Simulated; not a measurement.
Input

```yaml
crystal:
  lattice:
    - [0.0, 2.1651723822, 2.1651723822]
    - [2.1651723822, 0.0, 2.1651723822]
    - [2.1651723822, 2.1651723822, 0.0]
  atoms:
    - { symbol: Nb, position: [0.0, 0.0, 0.0] }
hamiltonian:
  xc: pbe
  pseudopotentials:
    kind: paw
    paw:
      Nb: "pseudopotentials/Nb.paw"
basis:
  ecutwfc: 420
  fft_grid_basis: typed
kpoints:
  mp_grid: { grid: [14, 14, 14], shift: [0, 0, 0] }
magnetization:
  spin_polarized: false
scf:
  occupations: { method: fermi_dirac, width: 0.1 }
  lower_state_search: "off"
output:
  stress: true
  write_density: true
  write_potential: true
  elf: true
  volumetric_format: npy
```

Output

```
Engine: dft, x86_64-unknown-linux-gnu
Pseudopotentials: kind: paw
Pseudopotential: Nb, paw, valence charge 13, recommended cutoff 420 eV (normal) 
Functional definition: PBE
  parameter kappa = 0.804
  parameter beta = 0.06672455060314922
  exchange = pbe_x(kappa = kappa, mu = beta*pi^2/3)
  correlation = pbe_c(beta = beta)
Crystal: 1 atoms, lattice volume = 20.301 Å³
Basis set: ecut = 420 eV, 411 PW (Γ)
Bands: 11, of which v1, the nominal top of the filled ones, is band 7 counted from 1 (6 counted from 0)
Symmetry: 48 space group operations
Space group: Fm-3m (ITA 225), of the structure as read, at distance tolerance 2.7e-5 Å
k-points: 104 of 2744
Non-local potential: Nb, projectors of the file, l = 0: 3, l = 1: 2, l = 2: 2, l = 3: 1
PAW form: soft (Blöchl's): semilocal exchange-correlation on the pseudo side does not see the compensation charge
PAW one-centre angular grid: Nb, 590 points (default); XC on 64 Gauss nodes
Initial density: superposition of atomic densities (neutral atoms: chi_scale 0, normalization atom), corrected by the library's trained network
Initial wavefunctions: pseudopotential atomic-orbital guess
Functional: x = pbe(κ = 0.804, μ = 0.2195149727645171), c = pbe(β = 0.06672455060314922)
SCF iter   1: F=—  HF=-4551.929243 eV  |F-HF|=—  |Δ(HF+E_count)|=         —  Δρ=2.04e-3  dr2=2.84e-4  ethr=1.77e-3  ⟨swp⟩=4.9  Hψ=6661  notcnv=0
SCF iter   2: F=—  HF=-4551.929433 eV  |F-HF|=—  |Δ(HF+E_count)|=   1.90e-4  Δρ=1.30e-3  dr2=1.30e-4  ethr=2.18e-6  ⟨swp⟩=2.4  Hψ=2553  notcnv=0
SCF iter   3: F=—  HF=-4551.929555 eV  |F-HF|=—  |Δ(HF+E_count)|=   1.22e-4  Δρ=3.31e-4  dr2=8.66e-6  ethr=9.96e-7  ⟨swp⟩=2.4  Hψ=1641  notcnv=0
SCF iter   4: F=—  HF=-4551.929553 eV  |F-HF|=—  |Δ(HF+E_count)|=   1.90e-6  Δρ=1.15e-4  dr2=7.57e-7  ethr=6.66e-8  ⟨swp⟩=2.7  Hψ=1836  notcnv=0
iter 5 did not close the SCF: its close was put off for the readings that it lacked (scf_convergence_deferred on its scf_iter line)
SCF iter   5: F=-4551.929553 eV  HF=-4551.929553 eV  |F-HF|=1.92e-8  |Δ(HF+E_count)|=   2.90e-8  Δρ=3.03e-5  dr2=6.80e-8  ethr=5.82e-9  ⟨swp⟩=1.0  Hψ=1148  notcnv=0
SCF iter   6: F=-4551.929553 eV  HF=-4551.929553 eV  |F-HF|=9.48e-10  |Δ(HF+E_count)|=   2.66e-9  Δρ=5.05e-6  dr2=1.71e-9  ethr=5.23e-10  ⟨swp⟩=5.0  Hψ=5900  notcnv=0
SCF 1 converged in 6 iterations: F = -4551.929553 eV  dr2 = 1.71e-9
SCF converged after 6 iterations
Free energy (F): -4551.929553 eV
Harris-Foulkes:  -4551.929553 eV  (|F-HF|=9.48e-10)
Internal energy: -4551.875620 eV  (E = F + TS)
E sigma→0 (E₀):  -4551.902586 eV
Entropy (-TS):   -0.053933 eV (-53.933 meV/atom)
Fermi energy:    15.774392 eV
--- Per-component energies (eV) ---
  E_band       = -98.445053
  E_kinetic    = 390.992536
  E_local      = -762.794032  (includes V_loc(G=0)·N_el)
  E_nonlocal   = 119.311982
  E_hartree    = 236.152631
  E_xc         = -174.184088
  E_vxc        = -211.104049  (∫ρ·V_xc dr)
  E_paw        = -3073.068589  (= ΣΔE_a)
  E_vpaw       = -107.156373  (= ΣTr[D̂ρ^β])
  E_aug_tail   = 0.000007  (compensation charges beyond the density's cutoff)
  E_ewald      = -1288.286066
  E_smearing   = -0.053933  (= −TS)
  E_closure    = 0.000000  (closes the sum)
  Σ components = -4551.929553   (vs F -4551.929553, Δ=0.00e0)
--- Stress (GPa, compression-positive) ---
      -11.015124       0.000000       0.000000
       -0.000000     -11.015124      -0.000000
        0.000000       0.000000     -11.015124
  P = ⅓ Tr σ = -11.0151 GPa (-110.151 kbar)
--- Band table (eV; the first three rows and the last of 104) ---
  k-point 0: bands = ["-39.1024", "-14.6310", "-14.6310", "-14.6310", "9.7731", "15.9060", "15.9060", "15.9060", "18.2292", "18.2292", "27.4257"]
  k-point 1: bands = ["-39.0955", "-14.6791", "-14.6371", "-14.6371", "9.9467", "15.7754", "15.9846", "15.9846", "18.1638", "18.1638", "27.7647"]
  k-point 2: bands = ["-39.0764", "-14.8123", "-14.6541", "-14.6541", "10.4349", "15.4677", "16.1661", "16.1661", "18.0517", "18.0517", "28.5900"]
  k-point 103: bands = ["-38.9166", "-15.2910", "-15.1728", "-14.9737", "13.3091", "14.2470", "15.2925", "17.6658", "20.4720", "24.4475", "25.5053"]
```

Launched by

```sh
dft run input.yaml --threads 1 --pin off --max-ram 3584MiB --backend cpu --events-out ev --progress --plain --runs-dir out
```

On 1 thread of Intel(R) Xeon(R) Platinum 8259CL CPU @ 2.50GHz (Skylake/Cascade Lake) (shared host) this took about 3.5 s of wall time and 3.5 s of CPU time.
